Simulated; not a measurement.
A crystal relaxed with r2SCAN has space group P2_1/m (No. 11) and a = 5.448 Å, b = 3.480 Å, c = 7.538 Å, β = 101.4°.

| atom | site | x | y | z |
| --- | --- | --- | --- | --- |
| Zr | 2e | 0.2628 | 0.2500 | 0.0895 |
| Xx | 2e | 0.4340 | 0.2500 | 0.8650 |
| Xx | 2e | 0.0777 | 0.7500 | 0.1170 |
| Sn | 2e | 0.2676 | 0.2500 | 0.5908 |
| Xx | 2e | 0.4289 | 0.2500 | 0.3696 |
| Xx | 2e | 0.0833 | 0.7500 | 0.6197 |

With r2SCAN the valence top lies at D–B (0.45 of the way from D) and the conduction bottom at Γ, 3.37 eV higher; the smallest vertical gap, at Γ, is 3.43 eV. The HSE06 gap is indirect, 4.34 eV (D–B (0.45 of the way from D) to Γ), below the direct gap of 4.39 eV at Γ. With PBE0 the valence top lies at D–B (0.50 of the way from D) and the conduction bottom at Γ, 5.08 eV higher; the smallest vertical gap, at Γ, is 5.13 eV. Meshes: r2SCAN 6×8×4, HSE06 4×4×2, PBE0 4×4×2. r2SCAN's ε∞ is a tensor with principal values 4.4, 4.6, 4.9.

Task: Which element is Xx?
A. Se
B. Te
C. O
D. S

Result: C. Xx is O: ZrSnO4 on the sites of tetragonal HfO2 (relaxed group P2_1/m) (it has left that coordination). Around Zr lie 7 O at 2.04–2.38 Å; around O lie 1 Sn at 2.09 Å and 3 Zr at 2.09–2.38 Å; around O lie 3 Zr at 2.04–2.17 Å; around Sn lie 7 O at 2.03–2.38 Å; around O lie 3 Sn at 2.03–2.38 Å and 1 Zr at 2.13 Å; around O lie 3 Sn at 2.04–2.23 Å.

The calculation is spin-unpolarised, and the structure need not be a phase that has been made.

Spin-orbit coupling is left out.

Where an edge lies off the special points, it is a point of the mesh or the k point where a search put PBE's edge or least direct gap, reused for the other functionals, whose own edges may lie a little apart.

The meshes of the hybrids are coarse, so their gaps aren't converged to the digits shown.

For a response run the program warns that the ground state's bands aren't all converged, so ε∞ carries an extra error.

Run times: 7 timed runs behind this (inputs of 12 atoms) took 8.5 s to 2.8 min of wall time each (median 55 s), on one NVIDIA H100 GPU, with 2 threads of AMD EPYC 7R13 (Zen 3). Among them: PBE band structure, 8.5 s; r2SCAN single point, 11 s; r2SCAN relaxation, 42 s; PBE0 single point, 55 s; HSE06 single point, 81 s; PBE relaxation, 2.8 min. Each time covers all that its run computed. The hosts were shared, and the program was a development build.
